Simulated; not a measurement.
# The I–V curve of a Ti/MgO/Ti junction, part 2 of 4

What current flows through Ti/MgO/Ti, and is the curve linear and symmetric? Both electrodes are Ti hcp(0001); the barrier is MgO rock salt(111) (Mg and Mg faces). In the first transport cell, after relaxation, the nearest pair of electrode and barrier is Ti–Mg at 3.11 Å, at a slant, at the lower face and Ti–Mg at 3.10 Å, at a slant, at the upper one. All share a net of side 3.005 Å, which strains the lower electrode by +2.6 % and the barrier by +0.0 %, against typed lattice constants near PBE's. The first steps treat the bulk electrodes alone.

PBE DFT, plane waves, PAW files (the session's first sound run).

So far: The starting structure; Layer spacing of the electrode.

### Step 3. Relaxing the interfaces

System of this step: Ti/MgO/Ti. The cell holds 15 atoms: 8 Ti, 4 Mg and 3 O. Cell: a = 3.005 Å, b = 3.005 Å, c = 42.103 Å, α = 90.0°, β = 90.0°, γ = 120.0°. Vacuum lies along c.

The starting distances are typed guesses, too rough for a quantity that is exponential in distance. A short slab in vacuum serves: only the barrier and the layers next to it are taken over, and later cells can add or drop layers in the barrier's middle. The dipole correction removes the field that unlike faces would set up across the vacuum.

Input file input.yaml:

```yaml
crystal:
  lattice:
    - [3.005, 0.0, 0.0]
    - [-1.5025, 2.6024063384, 0.0]
    - [0.0, 0.0, 42.1028744482]
  atoms:
    - { symbol: Ti, position: [0.0, 0.0, 0.1900107797] }
    - { symbol: Ti, position: [0.33333333, 0.66666667, 0.2442431919] }
    - { symbol: Ti, position: [0.0, 0.0, 0.2984756042] }
    - { symbol: Ti, position: [0.33333333, 0.66666667, 0.3527080164] }
    - { symbol: Mg, position: [0.66666667, 0.33333333, 0.412576451] }
    - { symbol: O, position: [0.0, 0.0, 0.441717634] }
    - { symbol: Mg, position: [0.33333333, 0.66666667, 0.470858817] }
    - { symbol: O, position: [0.66666667, 0.33333333, 0.5] }
    - { symbol: Mg, position: [0.0, 0.0, 0.529141183] }
    - { symbol: O, position: [0.33333333, 0.66666667, 0.558282366] }
    - { symbol: Mg, position: [0.66666667, 0.33333333, 0.587423549] }
    - { symbol: Ti, position: [0.0, 0.0, 0.6472919836] }
    - { symbol: Ti, position: [0.66666667, 0.33333333, 0.7015243958] }
    - { symbol: Ti, position: [0.0, 0.0, 0.7557568081] }
    - { symbol: Ti, position: [0.66666667, 0.33333333, 0.8099892203] }
kpoints:
  mp_grid: { grid: [12, 12, 1] }
scf:
  occupations: { method: fermi_dirac, width: 0.1 }
  max_iter: 150
hamiltonian:
  xc: pbe
efield:
  axis: 3
  dipole_correction: true
relax:
  f_tol: 0.04
  max_steps: 60
output:
  forces: true
```

The run is started by

```
> dft run input.yaml --threads 4 --pin off --max-ram 16384MiB --backend cpu --events-out ev --progress --plain --runs-dir out
```

Numbers of over 12 decimals in the logs are rounded to 6 here.

Output:

```text
[...]
Crystal: 15 atoms, lattice volume = 329.254 Å³
Basis set: ecut = 420 eV, 6213 PW (Γ), exchange–correlation on 48×48×576 points (8 copies of the dense FFT grid, shifted against one another)
Bands: 93, of which v1, the nominal top of the filled ones, is band 77 counted from 1 (76 counted from 0)
Symmetry: 6 space group operations
[...]
k-points: 19 of 144 (time reversal used)
[...]
SCF iter   1: F=—  HF=-29400.850683 eV  |F-HF|=—  |Δ(HF+E_count)|=         —  Δρ=9.18e-3  dr2=6.23e0  ethr=1.77e-3  p=0.003 e·Å  D=1.77e-3 V/Å  ΔV_dip=-0.07 eV  dr2_dipole=5.08e0  V_vac-E_F(+/−)=3.97/4.04 eV  ⟨swp⟩=9.1  Hψ=7853  notcnv=0
efield: sawtooth ramp at fractional position 0.9500 (placed from the atoms, in the widest stretch of the axis that holds none; the zero of the levels goes with the place), width 0.1000; the density the first Hamiltonian is built on has a dipole p = 0.003 e·Å; the dipole correction subtracts the counter field D = 1.77e-3 V/Å, which shifts the + side's vacuum level by -0.07 eV against the − side's; the planar-averaged density in the ramp window peaks in size at 1.9e-4 e/Å³
[...]
SCF iter   2: F=—  HF=-29400.792988 eV  |F-HF|=—  |Δ(HF+E_count)|=   5.77e-2  Δρ=4.45e-3  dr2=5.51e-1  ethr=1.77e-3  p=-0.000 e·Å  D=-1.65e-4 V/Å  ΔV_dip=0.01 eV  dr2_dipole=1.68e-2  V_vac-E_F(+/−)=4.30/4.29 eV  ⟨swp⟩=2.1  Hψ=2136  notcnv=0
[...]
SCF iter   6: F=-29400.777545 eV  HF=-29400.777556 eV  |F-HF|=1.10e-5  |Δ(HF+E_count)|=   4.39e-5  Δρ=6.50e-5  dr2=3.10e-5  ethr=2.60e-8  p=0.000 e·Å  D=1.11e-6 V/Å  ΔV_dip=-0.00 eV  dr2_dipole=1.65e-6  V_vac-E_F(+/−)=4.33/4.33 eV  ⟨swp⟩=4.7  Hψ=7086  notcnv=0
WARN: efield: at this solve's end the planar-averaged density reaches 2.66e-5 e/Å³ inside the ramp window [0.9262, 0.0738] (bound 1e-5 e/Å³); the window's nearer edge stands 4.89 Å from this solve's nearest atom along the axis. Its work functions, free energy, forces, stress, dipole, levels and responses can be off, and this figure does not tell by how much. A short vacuum, a low `basis.ecutwfc` or `basis.ecutrho_ratio` and negative occupations (`scf.occupations.method`) can put density there. See the manual's quickstart, § The vacuum guard
SCF 1 converged in 6 iterations: F = -29400.777545 eV  dr2 = 3.10e-5
[...]
relax step   1: F+E_penalty+E_count = -29400.77754524 eV  Δ(F+E_penalty+E_count) = +0.000e0 eV  max|allowed force component| = 6.686e-1 eV/Å  Δτ_max = 0.0000 Å  (6 SCF iters, dr2 threshold 4.00e-5 eV, accepted)
[...]
SCF iter   1: F=—  HF=-29401.183076 eV  |F-HF|=—  |Δ(HF+E_count)|=         —  Δρ=1.44e-2  dr2=1.33e1  ethr=3.10e-3  p=0.000 e·Å  D=1.03e-6 V/Å  ΔV_dip=-0.00 eV  dr2_dipole=2.41e-2  V_vac-E_F(+/−)=4.41/4.41 eV  ⟨swp⟩=4.7  Hψ=3921  notcnv=0
efield: sawtooth ramp at fractional position 0.9500 (handed on by an earlier solve), width 0.1000; the density the first Hamiltonian is built on has a dipole p = 0.000 e·Å; the dipole correction subtracts the counter field D = 1.03e-6 V/Å, which shifts the + side's vacuum level by -0.00 eV against the − side's; the planar-averaged density in the ramp window peaks in size at 1.8e-5 e/Å³
[...]
SCF iter   2: F=—  HF=-29400.948388 eV  |F-HF|=—  |Δ(HF+E_count)|=   2.35e-1  Δρ=7.75e-3  dr2=5.10e-1  ethr=3.10e-3  p=0.000 e·Å  D=2.62e-4 V/Å  ΔV_dip=-0.01 eV  dr2_dipole=5.11e-4  V_vac-E_F(+/−)=4.15/4.17 eV  ⟨swp⟩=2.9  Hψ=2670  notcnv=0
[...]
SCF iter   7: F=-29400.877024 eV  HF=-29400.877034 eV  |F-HF|=9.84e-6  |Δ(HF+E_count)|=   5.85e-6  Δρ=5.52e-5  dr2=1.31e-5  ethr=1.81e-8  p=-0.000 e·Å  D=-3.12e-7 V/Å  ΔV_dip=0.00 eV  dr2_dipole=3.35e-8  V_vac-E_F(+/−)=4.26/4.26 eV  ⟨swp⟩=3.7  Hψ=7576  notcnv=0
[...]
SCF 2 converged in 7 iterations: F = -29400.877024 eV  dr2 = 1.31e-5
relax step   2: F+E_penalty+E_count = -29400.87702419 eV  Δ(F+E_penalty+E_count) = -9.948e-2 eV  max|allowed force component| = 5.677e-1 eV/Å  Δτ_max = 0.1937 Å  (7 SCF iters, dr2 threshold 2.79e-5 eV, accepted)
SCF iter   1: F=—  HF=-29401.159929 eV  |F-HF|=—  |Δ(HF+E_count)|=         —  Δρ=1.82e-2  dr2=2.08e1  ethr=3.10e-3  p=-0.000 e·Å  D=-3.12e-7 V/Å  ΔV_dip=0.00 eV  dr2_dipole=7.99e-2  V_vac-E_F(+/−)=4.22/4.22 eV  ⟨swp⟩=5.0  Hψ=3949  notcnv=0
[...]
SCF iter   7: F=-29400.910565 eV  HF=-29400.910569 eV  |F-HF|=3.22e-6  |Δ(HF+E_count)|=   2.29e-6  Δρ=3.49e-5  dr2=6.49e-6  ethr=1.31e-8  p=-0.000 e·Å  D=-1.07e-4 V/Å  ΔV_dip=0.00 eV  dr2_dipole=8.62e-7  V_vac-E_F(+/−)=4.27/4.27 eV  ⟨swp⟩=5.9  Hψ=5792  notcnv=0
[...]
SCF 3 converged in 7 iterations: F = -29400.910565 eV  dr2 = 6.49e-6
relax step   3: F+E_penalty+E_count = -29400.91056536 eV  Δ(F+E_penalty+E_count) = -3.354e-2 eV  max|allowed force component| = 3.694e-1 eV/Å  Δτ_max = 0.1724 Å  (7 SCF iters, dr2 threshold 2.01e-5 eV, accepted)
[...]
relax step   4: F+E_penalty+E_count = -29400.92589703 eV  Δ(F+E_penalty+E_count) = -1.533e-2 eV  max|allowed force component| = 2.259e-1 eV/Å  Δτ_max = 0.0499 Å  (6 SCF iters, dr2 threshold 5.78e-5 eV, accepted)
[...]
relax step   5: F+E_penalty+E_count = -29400.93575625 eV  Δ(F+E_penalty+E_count) = -9.859e-3 eV  max|allowed force component| = 1.695e-2 eV/Å  Δτ_max = 0.0504 Å  (6 SCF iters, dr2 threshold 1.91e-5 eV, accepted)
[...]
SCF iter   5: F=-29400.935764 eV  HF=-29400.935764 eV  |F-HF|=3.63e-9  |Δ(HF+E_count)|=   4.45e-8  Δρ=2.32e-6  dr2=2.37e-8  ethr=6.49e-11  p=-0.000 e·Å  D=-1.92e-5 V/Å  ΔV_dip=0.00 eV  dr2_dipole=4.50e-10  V_vac-E_F(+/−)=4.29/4.29 eV  ⟨swp⟩=5.6  Hψ=5964  notcnv=0
[...]
SCF 6 converged in 5 iterations: F = -29400.935764 eV  dr2 = 2.37e-8
relax step   6: F+E_penalty+E_count = -29400.93576436 eV  Δ(F+E_penalty+E_count) = -8.109e-6 eV  max|allowed force component| = 1.848e-2 eV/Å  Δτ_max = 0.0000 Å  (5 SCF iters, accepted)
SCF converged after 5 iterations
Free energy (F): -29400.935764 eV
[...]
Internal energy: -29400.539425 eV  (E = F + TS)
E sigma→0 (E₀):  -29400.737595 eV
Entropy (-TS):   -0.396339 eV (-26.423 meV/atom)
Fermi energy:    6.709993 eV
Dipole field:    D = -0.000041 V/Å  (p = -0.000075 e·Å, saw-weighted, corrected)
Work function:   Φ+ = 4.2874 eV   Φ− = 4.2857 eV
Levels:          The Fermi level and band energies are counted from a zero that moves with the ramp; work functions are not
Vacuum region:   at the solve's end the planar-averaged density reaches 1.98e-5 e/Å³ inside the ramp window [0.9262, 0.0738] (bound 1e-5 e/Å³)
[...]
--- Forces (eV/Å), atoms counted from 1 ---
  atom   1  Ti     0.00000000    -0.00000000    -0.00509393
  atom   2  Ti     0.00000000     0.00000000    -0.01316902
  atom   3  Ti     0.00000000    -0.00000000     0.00329270
  atom   4  Ti     0.00000000     0.00000000    -0.01134967
  atom   5  Mg     0.00000000    -0.00000000     0.00274005
  atom   6  O      0.00000000    -0.00000000     0.00366337
  atom   7  Mg     0.00000000    -0.00000000     0.00627198
  atom   8  O     -0.00000000    -0.00000000    -0.00579056
  atom   9  Mg     0.00000000     0.00000000     0.01003711
  atom  10  O      0.00000000     0.00000000    -0.01847844
  atom  11  Mg    -0.00000000     0.00000000     0.00831209
  atom  12  Ti     0.00000000     0.00000000     0.00725740
  atom  13  Ti    -0.00000000    -0.00000000    -0.00478192
  atom  14  Ti     0.00000000     0.00000000     0.01281539
  atom  15  Ti     0.00000000    -0.00000000     0.00428723
  max |Σ_I F_I| component: 1.38e-5 eV/Å
--- Relaxed structure (6 steps of the walk, 6 accepted, 0 SCFs on fresh bases) ---
  F+E_penalty+E_count = -29400.93576436 eV   max|allowed force component| = 1.848e-2 eV/Å
  atoms:
    - { symbol: Ti, position: [-2.0487020161152458e-17, 1.7270135943209006e-17, 0.191242] }
    - { symbol: Ti, position: [0.333333, 0.666667, 0.241767] }
[...]
- { symbol: Ti, position: [0.333333, 0.666667, 0.350296] }
    - { symbol: Mg, position: [0.666667, 0.333333, 0.411730] }
    - { symbol: O, position: [-2.2577062092130643e-17, 1.7270135943208994e-17, 0.441785] }
    - { symbol: Mg, position: [0.333333, 0.666667, 0.470908] }
    - { symbol: O, position: [0.666667, 0.333333, 0.500029] }
    - { symbol: Mg, position: [-2.2587443120091737e-17, 1.7270135943208994e-17, 0.529203] }
    - { symbol: O, position: [0.333333, 0.666667, 0.558290] }
    - { symbol: Mg, position: [0.666667, 0.333333, 0.588420] }
    - { symbol: Ti, position: [-1.858631279647078e-17, 1.7270135943209003e-17, 0.649581] }
    - { symbol: Ti, position: [0.666667, 0.333333, 0.701887] }
[...]
- { symbol: Ti, position: [0.666667, 0.333333, 0.808667] }
```

Wall time 60 s (4 threads of Arm Neoverse V2, shared host); peak memory 1.1 GiB.

This run has no spin polarisation, although Ti can carry a moment.

Step by step:

| step | energy less that of the first step (eV) | largest force component (eV/Å) |
| --- | --- | --- |
| 1 | 0.0000 | 0.6686 |
| 2 | -0.0995 | 0.5677 |
| 3 | -0.1330 | 0.3694 |
| 4 | -0.1484 | 0.2259 |
| 5 | -0.1582 | 0.0170 |
| 6 | -0.1582 | 0.0185 |

Forces are held to the 6 operations that the run works with; a distortion that breaks them can't arise in this run.

The atoms that moved most (Å):

| atom | dx | dy | dz | length |
| --- | --- | --- | --- | --- |
| Ti2 | 0.000 | 0.000 | -0.104 | 0.104 |
| Ti4 | 0.000 | 0.000 | -0.102 | 0.102 |
| Ti14 | 0.000 | 0.000 | 0.100 | 0.100 |
| Ti12 | 0.000 | 0.000 | 0.096 | 0.096 |
| Ti15 | 0.000 | 0.000 | -0.056 | 0.056 |
| Ti1 | 0.000 | 0.000 | 0.052 | 0.052 |
| Mg11 | 0.000 | 0.000 | 0.042 | 0.042 |
| Mg5 | 0.000 | 0.000 | -0.036 | 0.036 |

This step gave:

- free energy: -29400.9358 eV
- Fermi energy: 6.710 eV

The largest force component on a free atom ends at 0.018 eV/Å. At one or more of this run's solves the program warned of density in the dipole ramp over its bound, where dipole, forces and levels can be off.

(Part 2 of 4 ends here.)

[Logs are printed without paths, hosts, clocks, repeated set-up lines and the standing remarks that a program may print on its own settings, such as how far it seeks lower states.]

[Hosts, paths, dates, database ids (printed as entryN), source tags and the programs' standing remarks are cut or masked in the printed files.]
